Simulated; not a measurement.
# YH3O3: from the start to rest

Wanted: the geometry at rest of YH3O3 (a database structure at a slightly changed volume), relaxing cell and atoms at 20 GPa, and its electronic structure there.

All numbers below are computed with an electronic-structure code (DFT, PBE, no spin polarisation, plane waves, PAW).

The structure is hexagonal, space group P6_3/m (No. 176). Conventional cell: a = 6.352 Å, b = 6.352 Å, c = 3.595 Å, α = 90.00°, β = 90.00°, γ = 120.00°. Around O (site symmetry m) lie 1 H at 0.98 Å. H (site symmetry m) has 1 O at 0.98 Å as nearest neighbours. Y (site symmetry -6) has 9 O at 2.44 to 2.48 Å as nearest neighbours.

Symmetry-reduced, conventional setting; the input below types the cell that was run:

```cif
data_structure
_symmetry_space_group_name_H-M 'P6_3/m'
_symmetry_Int_Tables_number 176
_cell_length_a 6.3518
_cell_length_b 6.3518
_cell_length_c 3.5954
_cell_angle_alpha 90.000
_cell_angle_beta 90.000
_cell_angle_gamma 120.000
_cell_volume 125.62
loop_
_atom_site_label
_atom_site_type_symbol
_atom_site_symmetry_multiplicity
_atom_site_Wyckoff_symbol
_atom_site_fract_x
_atom_site_fract_y
_atom_site_fract_z
_atom_site_occupancy
O1 O 6 h 0.39580 0.31160 0.25000 1
H1 H 6 h 0.25846 0.14366 0.25000 1
Y1 Y 2 c 0.33333 0.66667 0.25000 1
```

It starts from an earlier solution of the starting cell (checkpoint.read).

The structure above is the start of the run; the results belong to its end.

```
                            quantity                                                                       value
                               moves                                                                          10
                        largest move                                                                  0.19 Å (H)
space group (0.01 Å), before / after                                                             P6_3/m / P6_3/m
                                cell  a = 5.886 Å, b = 5.886 Å, c = 3.441 Å, α = 90.00°, β = 90.00°, γ = 120.00°
                              volume                                                      7.37 Å³/atom (-17.8 %)
                 pressure at the end                                                                   20.00 GPa
                          gap (mesh)                                                             4.32 eV, direct
                       Bader charges                                                 O -1.28, H +0.55, Y +2.21 e
```

In words: The volume shrank by 17.8 %, and the largest move of an atom is 0.19 Å apart from the change of the cell. The run held to 12 symmetry operations, so a lower structure without them is not ruled out. There is a gap of 4.32 eV, direct at the points sampled; within 0.7 eV of the edges the states project mainly on O p (96 %) below and H s (41 %), O p (19 %) and O s (19 %) above. Gaps from semilocal functionals tend to lie below the measured ones. By Bader's partition Y gives up most (+2.21 e) and O takes most (-1.28 e).

Which input would start the first run of this session?

One input that does so (others would too):

The input, input.yaml:

```yaml
crystal:
  lattice:
    - [6.35177, 0.0, 0.0]
    - [-3.175885, 5.500799, 0.0]
    - [0.0, 0.0, 3.59538]
  atoms:
    - { symbol: O, position: [0.3958, 0.3116, 0.25] }
    - { symbol: O, position: [0.0842, 0.3958, 0.75] }
    - { symbol: O, position: [0.6884, 0.0842, 0.25] }
    - { symbol: O, position: [0.6042, 0.6884, 0.75] }
    - { symbol: O, position: [0.9158, 0.6042, 0.25] }
    - { symbol: O, position: [0.3116, 0.9158, 0.75] }
    - { symbol: H, position: [0.258456, 0.143656, 0.25] }
    - { symbol: H, position: [0.1148, 0.258456, 0.75] }
    - { symbol: H, position: [0.856344, 0.1148, 0.25] }
    - { symbol: H, position: [0.741544, 0.856344, 0.75] }
    - { symbol: H, position: [0.8852, 0.741544, 0.25] }
    - { symbol: H, position: [0.143656, 0.8852, 0.75] }
    - { symbol: "Y", position: [0.33333, 0.66667, 0.25] }
    - { symbol: "Y", position: [0.66666, 0.33333, 0.75] }
  symmetry: { tolerance: 0.0003 }
kpoints:
  mp_grid: { grid: [6, 6, 6], shift: [0, 0, 0] }
magnetization:
  spin_polarized: false
scf:
  occupations: { method: fermi_dirac }
  lower_state_search: "off"
hamiltonian:
  pseudopotentials: { kind: paw }
  xc: pbe
basis:
  ecutwfc: 420
  fft_grid_basis: typed
relax:
  max_steps: 80
  cell: { p_target: 20.0 }
output:
  forces: true
  stress: true
  eigenvalues: true
  bader: true
  populations: true
  elf: true
  write_potential: true
  volumetric_format: npy
  dos:
    e_range: [-12, 8]
    de: 0.05
    projected: { site_lists: { H: [H], O: [O], "Y": ["Y"] } }
checkpoint:
  read: saved_state
```

On the command line:

```
> dft run input.yaml --threads 2 --pin off --max-ram 2560MiB --backend cpu --events-out ev --progress --plain --runs-dir out
```

Time and hardware: the run behind this (14 atoms in its input) took 2.6 min of wall time on 2 threads of Arm Neoverse V1, with a peak memory of 0.5 GiB. The host was shared with other jobs. The program was a development build.
